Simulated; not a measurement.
# Is this AlGaO3 structure stable?

The structure comes from a generated guess, relaxed at this level; another structure or a mixture of phases may lie lower.

Computed with DFT PBE, scalar-relativistic, plane waves, PAW. The final run on the 10-atom cell used 420 eV, a Γ-centred 6×6×6 mesh, 0.02 eV smearing and no spin polarisation.

```cif
data_structure
_symmetry_space_group_name_H-M 'P 1'
_symmetry_Int_Tables_number 1
_cell_length_a 5.2800
_cell_length_b 5.2800
_cell_length_c 5.2800
_cell_angle_alpha 55.704
_cell_angle_beta 55.704
_cell_angle_gamma 55.704
_cell_volume 93.71
loop_
_atom_site_label
_atom_site_type_symbol
_atom_site_fract_x
_atom_site_fract_y
_atom_site_fract_z
_atom_site_occupancy
Al1 Al 0.64947 0.64947 0.64947 1
Al2 Al 0.14947 0.14947 0.14947 1
Ga1 Ga 0.85887 0.85887 0.85887 1
Ga2 Ga 0.35887 0.35887 0.35887 1
O1 O 0.04163 0.43349 0.76653 1
O2 O 0.76653 0.04163 0.43349 1
O3 O 0.43349 0.76653 0.04163 1
O4 O 0.93349 0.54163 0.26653 1
O5 O 0.26653 0.93349 0.54163 1
O6 O 0.54163 0.26653 0.93349 1
```

Formation energies are uncorrected and refer to the elements' standard structures at the same level (O₂ as a molecule).

**Question.** These tests were run: energy against the elements; random kick, then relaxation without symmetry; phonons at Γ. What do they show?

**Answer.**

| test | result |
| --- | --- |
| energy against the elements | −2.379 eV/atom |
| random kick, then relaxation without symmetry | returns |
| phonons at Γ | lowest optical mode 180 cm⁻¹ |

It fails none of these tests. Whether a mixture of other phases lies lower isn't tested here. Phonons away from Γ weren't computed.

The kick test ran on a coarse mesh. The run for the phonons used a 6×6×6 k mesh.

Wall times, where recorded: PBE single point (10 atoms), 13 s; PBE cell relaxation (2 runs, 10 atoms), 27 s to 2.4 min each; PBE phonon run, 11 min. They ran on one thread of Intel Xeon Platinum 8259CL (Skylake/Cascade Lake). Launch command: `dft run input.yaml --threads 1 --pin off --max-ram 2560MiB --backend cpu --events-out ev --progress --plain --runs-dir out`. Each time covers all that its run computed. The hosts were shared with other jobs. The program was a development build.
